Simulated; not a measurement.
# Al started on a Mg site in rocksalt MgSe, 64 atoms, charge −1

All numbers come from an electronic-structure code (PAW, plane waves, no spin–orbit coupling) at the single k point (¼, ¼, ¼) without its symmetry partners. The atoms were relaxed with PBEsol in a fixed cell; other functionals are single points on those atoms unless said otherwise. The valence top and gap of the host come from its small cell on a dense mesh, with the band extrema sought between the mesh points, lined up by the mean potential, PBEsol gap 1.78 eV, HSE06 gap 2.68 eV. The charge correction uses an assumed dielectric constant of 9.

Relaxed structure:

```
Se Mg Al
1.0
    10.89949    0.00000    0.00000
     0.00000   10.89949    0.00000
     0.00000    0.00000   10.89949
Se Mg Al
32 31 1
Direct
  0.24935 0.00060 0.99976
  0.24855 0.00071 0.49968
  0.24856 0.50054 0.99985
  0.24655 0.50143 0.50057
  0.75103 0.00003 0.99916
  0.75179 0.99994 0.49924
  0.75178 0.50011 0.99906
  0.75374 0.49924 0.49832
  0.00048 0.24955 0.99979
  0.00061 0.24876 0.49975
  0.99993 0.75116 0.99924
  0.99984 0.75200 0.49924
  0.50044 0.24874 0.99992
  0.50131 0.24680 0.50066
  0.50002 0.75204 0.99909
  0.49915 0.75399 0.49840
  0.00048 0.00068 0.24865
  0.99992 0.00015 0.75036
  0.00060 0.50066 0.24791
  0.99981 0.50014 0.75111
  0.50044 0.00082 0.24793
  0.49996 0.99996 0.75112
  0.50130 0.50151 0.24589
  0.49905 0.49929 0.75310
  0.25065 0.25075 0.24998
  0.24993 0.25002 0.75003
  0.24991 0.75094 0.24912
  0.24951 0.75061 0.74983
  0.75086 0.25001 0.24913
  0.75048 0.24967 0.74983
  0.75046 0.75058 0.24889
  0.74978 0.74984 0.74895
  0.00014 0.00032 0.99952
  0.00013 0.00035 0.49953
  0.00010 0.50030 0.99952
  0.00003 0.50036 0.49954
  0.50011 0.00037 0.99957
  0.50019 0.00052 0.49956
  0.50011 0.50041 0.99951
  0.25056 0.25064 0.99985
  0.25083 0.25090 0.50018
  0.25010 0.75056 0.99945
  0.25024 0.75040 0.49947
  0.75035 0.25018 0.99952
  0.75037 0.25018 0.49951
  0.75001 0.75006 0.99899
  0.74979 0.74974 0.49871
  0.25055 0.00066 0.24978
  0.25006 0.00024 0.74962
  0.25085 0.50093 0.25008
  0.24996 0.50024 0.74961
  0.75039 0.00024 0.24920
  0.74987 0.99983 0.74898
  0.75041 0.50015 0.24910
  0.74950 0.49956 0.74874
  0.00062 0.25087 0.24989
  0.00018 0.25038 0.74972
  0.00017 0.75074 0.24931
  0.99977 0.75021 0.74914
  0.50083 0.25108 0.25023
  0.50022 0.25016 0.74981
  0.50018 0.75061 0.24931
  0.49952 0.74970 0.74887
  0.50000 0.50049 0.49947
```

Chemical potentials μ are those of reference phases of the elements at zero temperature by the same functional (the usual solids, diamond for C, grey Sn, and the molecules H2, N2, O2, F2, Cl2, Br2 and S8).

| functional | E(defect) − E(host) − Σ nμ + q·E_VBM (eV) | monopole (eV) | alignment (eV) | formation energy at E_F = VBM (eV) | moment (μB) | wall time, shared host |
| --- | --- | --- | --- | --- | --- | --- |
| PBEsol | 3.80 | 0.21 | -0.02 | 3.99 | 0 (no spin) | 4.2 s on NVIDIA GB200 (relaxation) |
| HSE06 | 4.76 | 0.21 | -0.01 | 4.96 | 0 (no spin) | 27 s on NVIDIA GB200 |

How does the monopole term follow by hand for this cubic cell?

q²·α·e²/(4πε₀)/(2εL) with the Madelung constant α = 2.837 and e²/4πε₀ = 14.40 eV·Å: 1 × 2.837 × 14.40 / (2 × 9 × 10.899) = 0.21 eV.

HSE06 one-electron levels near the gap (the ten most localised at most), from the host's valence top, not corrected for the charge's images:

```
level (eV)  spin  filling  atoms sharing it  element of the atom with most weight
     -0.17  both     2.00              41.9                                spread
     -0.17  both     2.00              41.9                                spread
      2.22  both     2.00               9.1                                    Al
```

The charge may sit partly in a band of the host, at the cell's one k point and not at the band edge; then the formation energy is too high and the charge correction doesn't apply as it stands.

All elements are taken at their own reference at once; growth conditions shift these energies, within the limits that competing phases set.

One k point and a cell of this size can leave errors of several tenths of an eV in such numbers.
